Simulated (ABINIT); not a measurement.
CaF2:

```
Ca F
1.0
     3.87263    0.00000    0.00000
    -1.93631    3.35379    0.00000
     0.00000    0.00000    2.94723
Ca F
1 2
Direct
  0.00000 0.00000 0.00000
  0.33333 0.66667 0.50000
  0.66667 0.33333 0.50000
```

The cell was built by a generator and needn't be a form met in nature.

* Program: ABINIT 10.8.3 (patched build)
* Task: single point
* Functional: PBE
* Potentials or basis: JTH PAW PBE v2.0
* Cutoff: 626 eV
* k mesh: 8 × 8 × 9
* Occupations: fermi-dirac, width 0.05 eV
* Spin: no spin polarisation

On this cell: pressure -0.3 GPa; largest force under 0.003 eV/Å; band gap on the k mesh 3.19 eV, indirect (least direct gap 3.81 eV).

The same run follows on a disturbed copy (atoms moved at random, drawn with an rms of 0.05 Å):

```xyz
3
Lattice="3.8726 0.0000 0.0000 -1.9363 3.3538 0.0000 0.0000 0.0000 2.9472" Properties=species:S:1:pos:R:3 pbc="T T T"
Ca    0.0044    0.0221   -0.0642
F    -0.0192    2.2277    1.4784
F     1.9482    1.0680    1.4418
```

Question: What changes?

Answer: The energy moves by +1.9 meV/atom; pressure -0.1 GPa; largest force 0.482 eV/Å; band gap on the k mesh 3.17 eV, indirect (least direct gap 3.79 eV).

Forces in eV/Å, atoms in the order of the input:
```
Ca   0.011  0.093 -0.040
F    0.229 -0.401  0.139
F   -0.241  0.308 -0.099
```

Stress tensor (GPa, compression positive):
```
-2.56  1.84  0.02
 1.84  2.46 -0.09
 0.02 -0.09 -0.08
```

Caveats: an odd mesh through Γ misses points on the zone boundary, where band edges often lie.

Time and hardware: of two timed runs behind this (PBE single point; inputs of 3 atoms), the shorter took 29 s of wall time and the longer 3 min, on one thread of Arm Neoverse V2. Launch command: `abinit run.abi > log 2>&1`. The hosts were shared with other jobs, which can slow a run.
